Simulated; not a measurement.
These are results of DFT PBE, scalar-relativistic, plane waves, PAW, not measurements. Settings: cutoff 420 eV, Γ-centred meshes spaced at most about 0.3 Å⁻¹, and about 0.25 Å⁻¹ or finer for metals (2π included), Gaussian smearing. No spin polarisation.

Formation energies are uncorrected and refer to the elements' standard structures at the same level (F₂ as a molecule).

These are static total energies at zero pressure. Only the structures computed here compete, so a lower one can exist. These runs have no spin–orbit coupling, which can matter for Hf. An odd number of electrons in the primitive cell allows no gap without spin; a larger cell or a magnetic state could open one. The cell is a metal run without spin; a magnetic state may lie lower.

A search for Hf₃F gave 4 distinct relaxed structures. Coordination counts Hf atoms around F (those within 1.25 times the shortest such distance or 1.15 times the sum of covalent radii, 1.27 where that leaves under three; a plus sign parts nearer from farther groups; the shortest distance is added where it exceeds 1.18 times the sum of covalent radii). Cells relaxed within their symmetry can be saddle points.

Question: What is the best candidate for Hf₃F?

Answer: The one with space group P4/mmm (No. 123), reached from: Mn3Fe type (Pmmm), changed on relaxing. It has a = 3.092 Å, c = 7.989 Å, 19.1 Å³/atom, no gap on the mesh. Around Hf on a site of symmetry 4/mmm lie 12 Hf at 3.09–3.10 Å; Hf on a site of symmetry 4mm has 4 F at 2.83 Å, 8 Hf at 3.09–3.10 Å and 1 Hf at 3.58 Å; F is surrounded by 8 Hf at 2.83 Å and 4 F at 3.09 Å. Its energy over the elements is −0.55 eV/atom. It lies below the elements, which doesn't yet make it stable against other compounds or structures. An observed structure of this formula, if there is one, may be missing.

```cif
data_structure
_symmetry_space_group_name_H-M 'P4/mmm'
_symmetry_Int_Tables_number 123
_cell_length_a 3.0925
_cell_length_b 3.0925
_cell_length_c 7.9888
_cell_angle_alpha 90.000
_cell_angle_beta 90.000
_cell_angle_gamma 90.000
_cell_volume 76.40
loop_
_atom_site_label
_atom_site_type_symbol
_atom_site_symmetry_multiplicity
_atom_site_Wyckoff_symbol
_atom_site_fract_x
_atom_site_fract_y
_atom_site_fract_z
_atom_site_occupancy
Hf1 Hf 1 b 0.00000 0.00000 0.50000 1
Hf2 Hf 2 h 0.50000 0.50000 0.77592 1
F1 F 1 a 0.00000 0.00000 0.00000 1
```

Question: How much higher is the P6/mmm structure with 21.8 Å³/atom and coordination F 2+6 (reached from: Li3N type (P6/mmm))?

Answer: 0.60 eV/atom. It has no gap on its mesh.

Question: How much higher is the Pm-3m structure with 20.1 Å³/atom and coordination F 12 from 3.1 Å (reached from: Cu3Au (L1_2) type (Pm-3m))?

Answer: 0.60 eV/atom. It has no gap on its mesh.
